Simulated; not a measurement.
A crystal relaxed with r2SCAN in a PAW code has space group Pm (No. 6) and a = 5.817 Å, b = 3.961 Å, c = 7.008 Å, β = 90.1°.

| atom | site | x | y | z |
| --- | --- | --- | --- | --- |
| Xx | 1a | 0.0130 | 0.0000 | 0.3402 |
| La | 1b | 0.0159 | 0.5000 | 0.8360 |
| La | 1b | 0.5274 | 0.5000 | 0.1732 |
| La | 1a | 0.5194 | 0.0000 | 0.6516 |
| N | 1a | 0.6402 | 0.0000 | 0.3305 |
| N | 1b | 0.5979 | 0.5000 | 0.8320 |
| N | 1b | 0.0965 | 0.5000 | 0.1861 |
| N | 1a | 0.0897 | 0.0000 | 0.6504 |

r2SCAN gives an indirect gap of 0.92 eV, from D to Γ; the least direct gap is 1.22 eV at Γ. With HSE06 the valence top lies at D and the conduction bottom at Γ, 1.60 eV higher; the smallest vertical gap, at Γ, is 1.88 eV. The PBE gap is indirect, 0.66 eV (D to Γ), below the direct gap of 0.97 eV at Γ. Meshes: r2SCAN 4×6×4, HSE06 4×4×2, PBE 4×6×4.

**Question.** Which element is Xx?
A. Ga
B. Tl
C. In
D. Al

**Answer.** C. Xx is In: an ordered 8-atom cell of La₃InN₄ on the wurtzite lattice (Pm). In has 4 N at 2.17–2.31 Å; La has 4 N at 2.41–2.50 Å; La has 4 N at 2.36–2.51 Å; La has 4 N at 2.36–2.50 Å; N has 1 In at 2.17 Å and 3 La at 2.36 Å; N has 4 La at 2.39–2.43 Å; N has 2 In at 2.31 Å and 2 La at 2.50–2.51 Å; N has 1 In at 2.22 Å and 3 La at 2.41–2.50 Å.

Spin-unpolarised throughout. Whether this structure exists isn't addressed.

No spin-orbit coupling is included; it can move band edges with weight on the heavy atoms by tenths of an eV.

The meshes of the hybrids are coarse, so their gaps aren't converged to the digits shown.

Run times: 6 timed runs behind this (inputs of 8 atoms) needed 19 s to 2.8 min of wall time each (median 87 s), on 4 threads of Arm Neoverse V2. For example: r2SCAN single point, 19 s; PBE band structure, 20 s; r2SCAN relaxation, 84 s; PBE relaxation, 89 s; HSE06 single point, 2.8 min. Each time covers all that its run computed. The hosts were shared, and the program was a development build.
